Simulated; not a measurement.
# NiF4 (Cmmm) at 2 levels of theory

One geometry, relaxed with PBE; plane waves with PAW potentials, scalar-relativistic. Collinear spin, ending at 1.2 μB a primitive cell. Gaps are the least over mesh and band path; pressure is positive in compression.

```
Ni F
1.0
     3.04332   -4.19698    0.00000
     3.04332    4.19698    0.00000
     0.00000    0.00000    2.92856
Ni F
1 4
Direct
  0.00000 0.00000 0.00000
  0.79266 0.20734 0.00000
  0.20734 0.79266 0.00000
  0.19906 0.19906 0.50000
  0.80094 0.80094 0.50000
```

```tsv
level	cutoff (eV)	k mesh	gap (eV)	pressure (GPa)	largest moment (μB)
PBE	420	6×6×10	0	0.0	0.69
```

Task: What comes out on the same cell with r2SCAN?

Result:
```csv
level,cutoff (eV),k mesh,gap (eV),pressure (GPa),largest moment (μB)
r2SCAN,500,6×6×10,0,-4.1,0.91
```

The state reached may not be the lowest one. Moments started parallel, and an antiferromagnetic order may lie lower. The cell holds layers, chains or molecules and no dispersion correction was added, so their binding is poorly described.

It was reached by relaxing an invented guess, and it needn't be the stable form of this composition.

Run times: 4 of the runs behind this (inputs of 5 atoms) took 32 s to 3.9 min of wall time each, on 1 to 4 threads of Arm Neoverse V1. The hosts were shared with other jobs. The program was a development build.
